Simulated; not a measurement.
Level of theory: DFT PBE, scalar-relativistic, plane waves, PAW. All cells share a 420 eV cutoff and Γ-centred k meshes spaced at most about 0.3 Å⁻¹ (2π included). No spin polarisation.

These are static total energies at zero pressure.

Two relaxed structures of Sn5Se2S3:

A.

```yaml
crystal:
  lattice:
    - [-2.10103, 2.10103, 14.83015]
    - [2.10103, -2.10103, 14.83015]
    - [2.10103, 2.10103, -14.83015]
  atoms:
    - { symbol: Sn, position: [0.69718, 0.69718, 0.00000] }
    - { symbol: Sn, position: [0.30282, 0.30282, 0.00000] }
    - { symbol: Sn, position: [0.90241, 0.90241, 0.00000] }
    - { symbol: Sn, position: [0.50000, 0.50000, 0.00000] }
    - { symbol: Sn, position: [0.09759, 0.09759, 0.00000] }
    - { symbol: Se, position: [0.80067, 0.80067, 0.00000] }
    - { symbol: Se, position: [0.19933, 0.19933, 0.00000] }
    - { symbol: S, position: [0.40165, 0.40165, 0.00000] }
    - { symbol: S, position: [0.00000, 0.00000, 0.00000] }
    - { symbol: S, position: [0.59835, 0.59835, 0.00000] }
```

B.

```yaml
crystal:
  lattice:
    - [2.09863, 1.21165, 17.12149]
    - [-2.09863, 1.21165, 17.12149]
    - [0.00000, -2.42329, 17.12149]
  atoms:
    - { symbol: Sn, position: [0.19891, 0.19891, 0.19891] }
    - { symbol: Sn, position: [0.80109, 0.80109, 0.80109] }
    - { symbol: Sn, position: [0.39783, 0.39783, 0.39783] }
    - { symbol: Sn, position: [0.00000, 0.00000, 0.00000] }
    - { symbol: Sn, position: [0.60217, 0.60217, 0.60217] }
    - { symbol: Se, position: [0.09949, 0.09949, 0.09949] }
    - { symbol: Se, position: [0.90051, 0.90051, 0.90051] }
    - { symbol: S, position: [0.50000, 0.50000, 0.50000] }
    - { symbol: S, position: [0.69894, 0.69894, 0.69894] }
    - { symbol: S, position: [0.30106, 0.30106, 0.30106] }
```

Question: Which arrangement of the elements on these sites is preferred, and by what margin?

Answer: B is lower, by 4 meV/atom. The two share one framework of sites and differ in which element sits where. A has Se and S ordered on rock salt sites, space group I4/mmm (No. 139), 26.2 Å³/atom and a gap of 0.11 eV on its mesh; B has Se and S ordered on rock salt sites, space group R-3m (No. 166), 26.1 Å³/atom and a gap of 0.24 eV. Counting S or Se atoms around Sn (for each partner element, those within 1.25 times its shortest distance or 1.15 times the sum of covalent radii, where it is the nearest in units of that sum or under 1.3; the shortest distance is added where it exceeds 1.18 times the sum of covalent radii; a slash parts the counts of unlike sites), A and B both have Sn 6/6 from 2.9 Å. In A, Sn on a site of symmetry 4mm is surrounded by 1 S at 2.93 Å and 5 Se at 2.97–3.07 Å; around Se lie 6 Sn at 2.97–3.07 Å; S on a site of symmetry 4mm is surrounded by 6 Sn at 2.92–2.97 Å; 3 more sites not described. In B, Sn on a site of symmetry 3m has 3 S at 2.94 Å and 3 Se at 3.02 Å; Se has 6 Sn at 3.02 Å; S on a site of symmetry -3m is surrounded by 6 Sn at 2.94 Å; 3 more sites not described. Both come from invented guesses.

Kohn–Sham gaps at this level usually fall short of measured ones. Cells relaxed within their symmetry can be saddle points.
